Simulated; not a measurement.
# La3InN (antiperovskite): response to moved atoms and strain

Aim: move atoms of La3InN (antiperovskite) or strain its cell, and read the forces, the stress and the rise in energy.

Method: DFT HSE06, scalar-relativistic, plane waves, PAW.

**1. The system as given**

It takes space group Pm-3m (No. 221, cubic). The conventional cell has a = 5.138 Å, b = 5.138 Å, c = 5.138 Å, α = 90.00°, β = 90.00°, γ = 90.00°. La (site symmetry 4/mmm) has 2 N at 2.57 Å as nearest neighbours. In (site symmetry m-3m) is surrounded by 12 La at 3.63 Å. Around N (site symmetry m-3m) lie 6 La at 2.57 Å.

Coordinates:

```
La In N
1.0
     5.13767    0.00000    0.00000
     0.00000    5.13767    0.00000
     0.00000    0.00000    5.13767
La In N
3 1 1
Direct
  0.00000 0.50000 0.50000
  0.50000 0.00000 0.50000
  0.50000 0.50000 0.00000
  0.00000 0.00000 0.00000
  0.50000 0.50000 0.50000
```

An earlier run at HSE06 left this cell at 27.122 Å³/atom and 0.01 GPa (4×4×4 mesh).

The changes: atom 1 (La) moved 0.05 Å along y; strain e4 = +0.03, atoms carried along.

**2. Atom 1 (La) moved 0.05 Å along y**

Input file input.yaml:

```yaml
crystal:
  lattice:
    - [5.1376675244, 0.0, 0.0]
    - [0.0, 5.1376675244, 0.0]
    - [0.0, 0.0, 5.1376675244]
  atoms:
    - { symbol: La, position: [0.0, 0.5097320428, 0.5] }
    - { symbol: La, position: [0.5, 0.0, 0.5] }
    - { symbol: La, position: [0.5, 0.5, 0.0] }
    - { symbol: In, position: [0.0, 0.0, 0.0] }
    - { symbol: "N", position: [0.5, 0.5, 0.5] }
basis:
  ecutwfc: 420
  ecutrho_ratio: 4
kpoints:
  mp_grid: { grid: [4, 4, 4] }
hamiltonian:
  xc: hse06
scf:
  occupations: { method: gaussian, width: 0.05 }
output:
  forces: true
  stress: true
  eigenvalues: true
  write_density: true
  write_potential: true
  elf: true
  volumetric_format: npy
```

Started as:

```console
> dft run input.yaml --threads 4 --pin off --max-ram 8192MiB --backend cpu --events-out ev --progress --plain --runs-dir out
```

The runs that follow: Strain e4 = +0.03, atoms carried along.

What does the calculation give? Wanted: for each run, change; change of free energy; largest force; largest change of stress.

As calculated:

| change | change of free energy (meV/atom) | largest force (eV/Å) | largest change of stress (GPa) |
| --- | --- | --- | --- |
| atom 1 (La) moved 0.05 Å along y | 1.13 | 0.227 | 0.01 |
| strain e4 = +0.03, atoms carried along | 3.37 | 0.000 | 1.33 |

Moving atom 1 by 0.05 Å meets a restoring force of 0.227 eV/Å along the move, a force constant of about 4.5 eV/Å². The strain e4 = +0.03 changes that stress component by -1.33 GPa (compression positive), a ratio of 44 GPa; that is a secant over a finite strain with the atoms carried along, not the elastic constant. No change lowers the energy by more than 0.5 meV/atom; other distortions weren't tried. Spin polarisation wasn't allowed in this run. The program warned that the SCF threshold is loose for the stress of this hybrid run. For a metal under a hybrid functional this mesh is coarse.

Timing: 3 timed runs behind this (HSE06 single point; inputs of 5 atoms) took 75 s to 6 min of wall time each, on 4 threads of Arm Neoverse V1. The hosts were shared, so the times are rough. The program was a development build.
